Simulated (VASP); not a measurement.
# SnS (Fm-3m) in VASP: further runs

The runs below take SnS through single point, with HSE06, PBE, r2SCAN.

Program: VASP 6.6.1. These are calculated values, not measurements. Logs are shortened: lines on timing, memory, paths and dates and some standing lists are left out, and cuts for length are marked.

### 1 The crystal as given

The structure is cubic, space group Fm-3m (No. 225). The conventional cell has a = 5.807 Å, b = 5.807 Å, c = 5.807 Å, α = 90.00°, β = 90.00°, γ = 90.00°. Sn (site symmetry m-3m) has 6 S at 2.90 Å as nearest neighbours. S (site symmetry m-3m) is surrounded by 6 Sn at 2.90 Å.

The cell was built by a generator and needn't be a form met in nature.

### 2 Single point, HSE06

The input, POSCAR:

```
SnS
1.0
    0.0000000000      2.9035652039      2.9035652039
    2.9035652039      0.0000000000      2.9035652039
    2.9035652039      2.9035652039      0.0000000000
Sn S
1 1
Direct
    0.0000000000      0.0000000000      0.0000000000
    0.5000000000      0.5000000000      0.5000000000
```

The input, INCAR.step1:

```
SYSTEM = SnS
PREC = Accurate
ENCUT = 520
EDIFF = 1E-5
ISMEAR = 0
SIGMA = 0.01
LREAL = .FALSE.
LASPH = .TRUE.
NELM = 80
ALGO = Normal
ISIF = 2
LWAVE = .TRUE.
GGA = PE
NBANDS = 17
```

The input, INCAR.step2:

```
SYSTEM = SnS
PREC = Accurate
ENCUT = 520
EDIFF = 1E-6
ISMEAR = 0
SIGMA = 0.01
LREAL = .FALSE.
LASPH = .TRUE.
NELM = 80
ALGO = Normal
ISIF = 2
LWAVE = .FALSE.
LCHARG = .TRUE.
GGA = PE
LHFCALC = .TRUE.
HFSCREEN = 0.2079
PRECFOCK = Normal
LELF = .TRUE.
LVHAR = .TRUE.
ISTART = 1
NBANDS = 17
```

The input, KPOINTS:

```
Automatic mesh
0
G
  4 4 4
  0 0 0
```

Potentials or basis: VASP PAW PBE potentials, release 64 (Sn_d, S).

On the command line:

```sh
cat potpaw_PBE.64/Sn_d/POTCAR potpaw_PBE.64/S/POTCAR > POTCAR
cp INCAR.step1 INCAR
mpirun -np 1 vasp_std > vasp.out
cp INCAR.step2 INCAR
mpirun -np 1 vasp_std > vasp.out
```

OUTCAR:

```text
SYSTEM = SnS
   PREC = Accurate
   ENCUT = 520
   EDIFF = 1E-6
   ISMEAR = 0
   LREAL = .FALSE.
   LASPH = .TRUE.
   NELM = 80
   ISIF = 2
   GGA = PE
   LHFCALC = .TRUE.
   HFSCREEN = 0.2079
   PRECFOCK = Normal
   ISTART = 1

 ion  position               nearest neighbor table
   1  0.000  0.000  0.000-   2 2.90   2 2.90   2 2.90   2 2.90   2 2.90   2 2.90
   2  0.500  0.500  0.500-   1 2.90   1 2.90   1 2.90   1 2.90   1 2.90   1 2.90

  LATTYP: Found a face centered cubic cell.
 ALAT       =     5.8071304078

  Lattice vectors:

 A1 = (   0.0000000000,   2.9035652039,   2.9035652039)
 A2 = (   2.9035652039,   0.0000000000,   2.9035652039)
 A3 = (   2.9035652039,   2.9035652039,   0.0000000000)

Analysis of symmetry for initial positions (statically):
=====================================================================
 Subroutine PRICEL returns:
 Original cell was already a primitive cell.

 Routine SETGRP: Setting up the symmetry group for a
 face centered cubic supercell.

 Subroutine GETGRP returns: Found 48 space group operations
 (whereof 48 operations were pure point group operations)
 out of a pool of 48 trial point group operations.

The static configuration has the point symmetry O_h .

Analysis of symmetry for dynamics (positions and initial velocities):
=====================================================================
 Subroutine PRICEL returns:
 Original cell was already a primitive cell.

 Routine SETGRP: Setting up the symmetry group for a
 face centered cubic supercell.

 Subroutine GETGRP returns: Found 48 space group operations
 (whereof 48 operations were pure point group operations)
 out of a pool of 48 trial point group operations.

The dynamic configuration has the point symmetry O_h .

 Subroutine INISYM returns: Found 48 space group operations
 (whereof 48 operations are pure point group operations),
 and found     1 'primitive' translations

----------------------------------------------------------------------------------------

                                     Primitive cell

  volume of cell :      48.9581

  direct lattice vectors                    reciprocal lattice vectors
     0.000000000  2.903565204  2.903565204    -0.172202091  0.172202091  0.172202091
     2.903565204  0.000000000  2.903565204     0.172202091 -0.172202091  0.172202091
     2.903565204  2.903565204  0.000000000     0.172202091  0.172202091 -0.172202091

  length of vectors
     4.106261291  4.106261291  4.106261291     0.298262771  0.298262771  0.298262771

  position of ions in fractional coordinates (direct lattice)
     0.000000000  0.000000000  0.000000000
     0.500000000  0.500000000  0.500000000

  ion indices of the primitive-cell ions
   primitive index   ion index
                 1           1
                 2           2

----------------------------------------------------------------------------------------

 KPOINTS: Automatic mesh

Automatic generation of k-mesh.
 Grid dimensions read from file:
 generate k-points for:    4    4    4

 Generating k-lattice:

  Cartesian coordinates                     Fractional coordinates (reciprocal lattice)
    -0.043050523  0.043050523  0.043050523     0.250000000  0.000000000  0.000000000
     0.043050523 -0.043050523  0.043050523     0.000000000  0.250000000  0.000000000
     0.043050523  0.043050523 -0.043050523     0.000000000  0.000000000  0.250000000

  Length of vectors
     0.074565693  0.074565693  0.074565693

  Shift w.r.t. Gamma in fractional coordinates (k-lattice)
     0.000000000  0.000000000  0.000000000

 Subroutine IBZKPT returns following result:
 ===========================================

 Found      8 irreducible k-points:

 Following reciprocal coordinates:
            Coordinates               Weight
  0.000000  0.000000  0.000000      1.000000
  0.250000  0.000000  0.000000      8.000000
  0.500000  0.000000  0.000000      4.000000
  0.250000  0.250000  0.000000      6.000000
  0.500000  0.250000  0.000000     24.000000
 -0.250000  0.250000  0.000000     12.000000
  0.500000  0.500000  0.000000      3.000000
 -0.250000  0.500000  0.250000      6.000000
   k-points           NKPTS =      8   k-points in BZ     NKDIM =     64   number of bands    NBANDS=     17
   number of dos      NEDOS =    301   number of ions     NIONS =      2
   total plane-waves  NPLWV =  32768
   dimension x,y,z NGX =    32 NGY =   32 NGZ =   32
   dimension x,y,z NGXF=    64 NGYF=   64 NGZF=   64
   ions per type =               1   1
   NGX,Y,Z   is equivalent  to a cutoff of  12.96, 12.96, 12.96 a.u.
   NGXF,Y,Z  is equivalent  to a cutoff of  25.91, 25.91, 25.91 a.u.
 SYSTEM =  SnS
   PREC   = accura    normal or accurate (medium, high low for compatibility)
   ISTART =      1    job   : 0-new  1-cont  2-samecut
   ICHARG =      0    charge: 1-file 2-atom 10-const
   ISPIN  =      1    spin polarized calculation?
   LNONCOLLINEAR =      F non collinear calculations
   LSORBIT =      F    spin-orbit coupling
   LASPH  =      T    aspherical Exc in radial PAW
   ENCUT  =  520.0 eV  38.22 Ry    6.18 a.u.   7.63  7.63  7.63*2*pi/ulx,y,z
   NELM   =     80;   NELMIN=  2; NELMDL=  0     # of ELM steps
   EDIFF  = 0.1E-05   stopping-criterion for ELM
   LREAL  =      F    real-space projection
   EDIFFG = 0.1E-04   stopping-criterion for IOM
   NSW    =      0    number of steps for IOM
   IBRION =     -1    ionic relax: 0-MD 1-quasi-New 2-CG
   NFREE  =      0    steps in history (QN), initial steepest desc. (CG)
   ISIF   =      2    stress and relaxation
   ISYM   =      3    0-nonsym 1-usesym 2-fastsym
   POTIM  = 0.5000    time-step for ionic-motion
   TEBEG  =    0.0;   TEEND  =   0.0 temperature during run
   PSTRESS=    0.0 pullay stress
   NELECT =      20.0000    total number of electrons
   NUPDOWN=      -1.0000    fix difference up-down
   EMIN   =  10.00;   EMAX   =-10.00  energy-range for DOS
   EFERMI =   0.00;   METHOD = LEGACY
   ISMEAR =     0;   SIGMA  =   0.01  broadening in eV -4-tet -1-fermi 0-gaus
   EFERMI_NEDOS =   21; number of points for ismear=-14 and -15
   IALGO  =     38    algorithm
   IMIX   =      1    mixing-type and parameters
     AMIX     =   0.40;   BMIX     =  1.00
     AMIX_MAG =   1.60;   BMIX_MAG =  1.00
  volume/ion in A,a.u.               =      24.48       165.19
  Fermi-wavevector in a.u.,A,eV,Ry     =   1.214721  2.295490 20.076041  1.475547
  Thomas-Fermi vector in A             =   2.350132
   LORBIT       =      0    0 simple, 1 ext, 2 COOP (PROOUT), +10 PAW based schemes
   GGA     = PE    functional components
   LHFCALC =     T    Hartree Fock is set to
   PRECFOCK=normal    Normal, Fast or Accurate (Low or Medium for compatibility)
   ENCUT4O =  -1.0   cutoff for four orbital integrals eV
   NKREDX  =     1    reduce k-point grid by
   NKREDY  =     1    reduce k-point grid by
   NKREDZ  =     1    reduce k-point grid by
   AEXX    =    0.2500 exact exchange contribution
   HFSCREEN=    0.2079 screening length (either q_TF or 0.3 A-1)
   HFSCREENC=   0.2079 screening length for correlation (either q_TF or 0.3 A-1)
   ENCUTFOCK=  -1.0 apply spherical cutoff to Coloumb kernel
   IVDW    =     0    specifies the selected vdW correction
   LEPSILON=     F    determine dielectric tensor
   LRPA    =     F    only Hartree local field effects (RPA)
 non-spin polarized calculation
 Gauss-broadening in eV      SIGMA  =   0.01
  energy-cutoff  :      520.00
  volume of cell :       48.96
 maximum number of plane-waves:      1363
 NGX is ok and might be reduce to    32
  NGX = 24; NGY = 24; NGZ = 24

 number of electron      19.9999993 magnetization

 Free energy of the ion-electron system (eV)
  ---------------------------------------------------
  ext. energy  EPLUGINS =         0.00000000
  ---------------------------------------------------
  free energy    TOTEN  =       -10.44026953 eV

  energy without entropy =      -10.44026953  energy(sigma->0) =      -10.44026953

 E-fermi :   6.6661     XC(G=0):  -8.1778

 val. band max:        6.6109603015   @ k =   0.5000   0.0000   0.0000
 cond. band min:       7.1234450796   @ k =   0.5000   0.0000   0.0000
 fundamental gap:      0.5124847781
 Fermi energy:         6.6661307049

 k-point     1 :       0.0000    0.0000    0.0000
  band No.  band energies     occupation
      1     -17.5740      2.00000
      2     -17.5740      2.00000
      3     -17.5719      2.00000
      4     -17.5719      2.00000
      5     -17.5719      2.00000
      6      -9.3610      2.00000
[... 9 lines left out ...]
     16      12.9187      0.00000
     17      15.2667      0.00000

 k-point     2 :       0.2500    0.0000    0.0000
  band No.  band energies     occupation
      1     -17.5801      2.00000
      2     -17.5801      2.00000
      3     -17.5705      2.00000
      4     -17.5626      2.00000
      5     -17.5626      2.00000
      6      -8.8580      2.00000
[... 9 lines left out ...]
     16      14.3923      0.00000
     17      18.9377      0.00000

 k-point     3 :       0.5000    0.0000    0.0000
  band No.  band energies     occupation
      1     -17.5866      2.00000
      2     -17.5866      2.00000
      3     -17.5691      2.00000
      4     -17.5530      2.00000
      5     -17.5530      2.00000
      6      -8.1776      2.00000
[... 9 lines left out ...]
     16      17.3501      0.00000
     17      17.7659      0.00000

 k-point     4 :       0.2500    0.2500    0.0000
  band No.  band energies     occupation
      1     -17.5924      2.00000
      2     -17.5770      2.00000
      3     -17.5685      2.00000
      4     -17.5592      2.00000
      5     -17.5592      2.00000
      6      -8.6883      2.00000
[... 9 lines left out ...]
     16      16.7237      0.00000
     17      16.7237      0.00000

 k-point     5 :       0.5000    0.2500    0.0000
  band No.  band energies     occupation
      1     -17.6003      2.00000
      2     -17.5739      2.00000
      3     -17.5718      2.00000
      4     -17.5550      2.00000
      5     -17.5505      2.00000
      6      -8.0102      2.00000
[... 9 lines left out ...]
     16      17.9592      0.00000
     17      18.7738      0.00000

 k-point     6 :      -0.2500    0.2500    0.0000
  band No.  band energies     occupation
      1     -17.5884      2.00000
      2     -17.5811      2.00000
      3     -17.5653      2.00000
      4     -17.5583      2.00000
      5     -17.5582      2.00000
      6      -8.2372      2.00000
[... 9 lines left out ...]
     16      16.7317      0.00000
     17      17.9123      0.00000

 k-point     7 :       0.5000    0.5000    0.0000
  band No.  band energies     occupation
      1     -17.6172      2.00000
      2     -17.5820      2.00000
      3     -17.5630      2.00000
      4     -17.5460      2.00000
      5     -17.5460      2.00000
      6      -7.8083      2.00000
[... 9 lines left out ...]
     16      19.5599      0.00000
     17      19.5614      0.00000

 k-point     8 :      -0.2500    0.5000    0.2500
  band No.  band energies     occupation
      1     -17.6037      2.00000
      2     -17.5734      2.00000
      3     -17.5644      2.00000
      4     -17.5644      2.00000
      5     -17.5460      2.00000
      6      -7.7741      2.00000
[... 9 lines left out ...]
     16      18.7640      0.00000
     17      19.6176      0.00000

------------------------ aborting loop because EDIFF is reached ----------------------------------------

  FORCE on cell =-STRESS in cart. coord.  units (eV):
  Direction    XX          YY          ZZ          XY          YZ          ZX
  --------------------------------------------------------------------------------------
  -------------------------------------------------------------------------------------
  Total       -0.5920579     -0.5920579     -0.5920579     -0.0000000      0.0000000      0.0000000
  in kB      -19.3753698    -19.3753698    -19.3753698     -0.0000000      0.0000000      0.0000000
  external PRESSURE =     -19.3753698 kB  Pullay stress =       0.0000000 kB

 VOLUME and BASIS-vectors are now :
 -----------------------------------------------------------------------------
  energy-cutoff  :      520.00
  volume of cell :       48.96
      direct lattice vectors                 reciprocal lattice vectors
     0.000000000  2.903565204  2.903565204    -0.172202091  0.172202091  0.172202091
     2.903565204  0.000000000  2.903565204     0.172202091 -0.172202091  0.172202091
     2.903565204  2.903565204  0.000000000     0.172202091  0.172202091 -0.172202091

 POSITION                                       TOTAL-FORCE (eV/Angst)
 -----------------------------------------------------------------------------------
      0.00000      0.00000      0.00000         0.000000      0.000000      0.000000
      2.90357      2.90357      2.90357        -0.000000     -0.000000     -0.000000
 -----------------------------------------------------------------------------------
    total drift:                               -0.000000     -0.000002      0.000000

  FREE ENERGIE OF THE ION-ELECTRON SYSTEM (eV)
  ---------------------------------------------------
  free  energy   TOTEN  =       -10.4402695257 eV

  energy  without entropy=      -10.4402695257  energy(sigma->0) =      -10.44026953
```

Run time: 7.3 min. Hardware: 1 thread of Intel Xeon Platinum 8488C (Sapphire Rapids), shared host; peak memory 0.28 GiB.

Results:

| Quantity | Value |
| --- | --- |
| Free energy | -10.4403 eV |
| Pressure | -1.9 GPa |
| Band gap on the k mesh | 0.51 eV, direct |

Caveat: the k mesh is coarse (spacing up to 0.47 Å⁻¹), so the values aren't converged, least of all with exact exchange; the PAW data sets were made with another functional, which shifts forces and pressure a little; spin-orbit coupling is left out, which moves the levels of the heavy elements.

### 3 Single point, PBE

The input, INCAR:

```
PREC     = Accurate       # precision mode
ENCUT    = 520            # plane-wave cutoff, eV
EDIFF    = 1E-6           # SCF threshold, eV
ISMEAR   = 0              # smearing method
SIGMA    = 0.01           # smearing width, eV
LREAL    = F              # projectors in reciprocal space
LASPH    = T              # aspherical terms in the spheres
NELM     = 80             # most SCF steps
ALGO     = Fast           # electronic algorithm
ISIF     = 2              # what is computed and relaxed
LWAVE    = F              # write WAVECAR
LCHARG   = F              # write CHGCAR
GGA      = PE             # functional
NBANDS   = 17             # bands
```

The input, KPOINTS:

```
Automatic mesh
0
Gamma
  6 6 6
```

POSCAR is that of step 2.

Potentials or basis: VASP PAW PBE potentials, release 64 (Sn_d, S).

On the command line:

```sh
cat potpaw_PBE.64/Sn_d/POTCAR potpaw_PBE.64/S/POTCAR > POTCAR
mpirun -np 1 vasp_std > vasp.out
```

Wall time 23 s (1 thread of Intel Xeon Platinum 8488C (Sapphire Rapids), shared host); peak memory 0.17 GiB.

It converged, with:

| Item | Value |
| --- | --- |
| Free energy | -8.7935 eV |
| Pressure | 0.7 GPa |
| Band gap on the k mesh | 0.61 eV, direct |

Levels at points of the mesh, in eV from the valence-band top:
```tsv
k point	band 7	band 8	band 9	band 10	band 11	band 12	band 13	band 14
(0.00, 0.00, 0.00)	-4.85	-2.61	-2.61	-2.61	4.79	4.79	4.79	5.95
(0.50, 0.00, 0.00)	-8.26	-2.40	-2.40	0.00	0.61	1.44	1.44	8.30
(0.50, 0.50, 0.00)	-5.86	-5.85	-3.98	-3.98	3.03	5.42	5.42	5.48
```

Caveat: spin-orbit coupling is left out, which moves the levels of the heavy elements.

### 4 Single point, r2SCAN

POSCAR is that of step 3.

The input, INCAR.step1:

```
SYSTEM = SnS
PREC = Accurate ; ENCUT = 520
ISMEAR = 0 ; SIGMA = 0.01
LREAL = .False. ; LASPH = .True.
NELM = 60 ; NBANDS = 17
GGA = PE ; ALGO = Normal
EDIFF = 1E-4 ; LWAVE = .True.
LCHARG = .False.
```

The input, INCAR.step2:

```
SYSTEM = SnS
PREC = Accurate ; ENCUT = 520
EDIFF = 1E-7 ; ISMEAR = 0
SIGMA = 0.01 ; LREAL = .False.
LASPH = .True. ; NELM = 60
ALGO = Normal ; ISIF = 2
LWAVE = .False. ; LCHARG = .False.
METAGGA = R2SCAN ; LMIXTAU = .True.
NBANDS = 17 ; ISTART = 1
```

The input, KPOINTS:

```
regular mesh
0
Gamma
  6 6 6
  0 0 0
```

On the command line:

```sh
cat potpaw_PBE.64/Sn_d/POTCAR potpaw_PBE.64/S/POTCAR > POTCAR
cp INCAR.step1 INCAR
mpirun -np 1 vasp_std > vasp.out
cp INCAR.step2 INCAR
mpirun -np 1 vasp_std > vasp.out
```

It took 77 s on 1 thread of Intel Xeon Platinum 8488C (Sapphire Rapids), shared host; peak memory 0.18 GiB.

Results (log left out):

```yaml
Free_energy: -33.5466 eV
Pressure: -0.4 GPa
Band_gap_on_the_k_mesh: 0.51 eV, direct
```

Levels at points of the mesh, in eV from the valence-band top:
```
           k point  band 8  band 9  band 10  band 11  band 12  band 13
(0.00, 0.00, 0.00)   -3.06   -3.06    -3.06     4.87     4.87     4.87
(0.50, 0.00, 0.00)   -2.82   -2.82     0.00     0.51     1.34     1.34
(0.50, 0.50, 0.00)   -6.19   -4.46    -4.46     3.09     5.57     5.57
```

Caveat: the PAW data sets were made with another functional, which shifts forces and pressure a little; spin-orbit coupling is left out, which moves the levels of the heavy elements. A k mesh can miss the band edges.

### 5 The runs side by side

```csv
level,k mesh,exchange at q = 0,grid for exact exchange (PRECFOCK),screening parameter,mesh quality,gap on the mesh (eV),pressure (GPa)
HSE06,4 × 4 × 4,truncated,Normal,0.2079 1/A,coarse,0.51,-1.9
PBE,6 × 6 × 6,-,-,-,not flagged,0.61,0.7
r2SCAN,6 × 6 × 6,-,-,-,not flagged,0.51,-0.4
```

Alike in all rows: task single point; potentials or basis VASP PAW PBE potentials, release 64 (Sn_d, S); no spin polarisation; cell as given; cutoff (eV) 520; smearing gaussian 0.01 eV.

Caveats: some runs use coarse meshes; spin-orbit coupling is left out, which moves the levels of the heavy elements; the PAW data sets were made with another functional, which shifts forces and pressure a little (some runs).

Absolute energies hang on the potentials; compare differences alone.
